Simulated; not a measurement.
# Relaxing copper (A15)

Computed with DFT, RPBE, plane waves (420 eV) with PAW, scalar-relativistic. The PAW files were generated under PBE, with cores re-solved for the functional.

k-point mesh 6×6×6, Fermi-Dirac smearing 0.1 eV, no spin polarisation. Cell and atoms relax.

Starting structure:

```cif
data_structure
_symmetry_space_group_name_H-M 'P 1'
_symmetry_Int_Tables_number 1
_cell_length_a 4.5546
_cell_length_b 4.5546
_cell_length_c 4.5546
_cell_angle_alpha 90.000
_cell_angle_beta 90.000
_cell_angle_gamma 90.000
_cell_volume 94.48
loop_
_atom_site_label
_atom_site_type_symbol
_atom_site_fract_x
_atom_site_fract_y
_atom_site_fract_z
_atom_site_occupancy
Cu1 Cu 0.00000 0.00000 0.00000 1
Cu2 Cu 0.50000 0.50000 0.50000 1
Cu3 Cu 0.25000 0.00000 0.50000 1
Cu4 Cu 0.75000 0.00000 0.50000 1
Cu5 Cu 0.50000 0.25000 0.00000 1
Cu6 Cu 0.50000 0.75000 0.00000 1
Cu7 Cu 0.00000 0.50000 0.25000 1
Cu8 Cu 0.00000 0.50000 0.75000 1
```

Problem. The pressure at the start is 10.6 GPa. By how much does the volume change?

Solution. From 11.81 to 12.74 Å³ per atom, 7.9 %. The final cell has a = 4.671 Å.

Problem. How much energy does the relaxation gain?

Solution. 28.4 meV per atom.

Time and hardware: the RPBE relaxation behind this (8 atoms in its input) took 21 s (wall time) on 4 threads of Arm Neoverse V1, with a peak memory of 0.57 GiB. Launch command: `dft run input.yaml --threads 4 --pin off --max-ram 8192MiB --backend cpu --events-out ev --progress --plain --runs-dir out`. The host was shared, and the program was a development build.
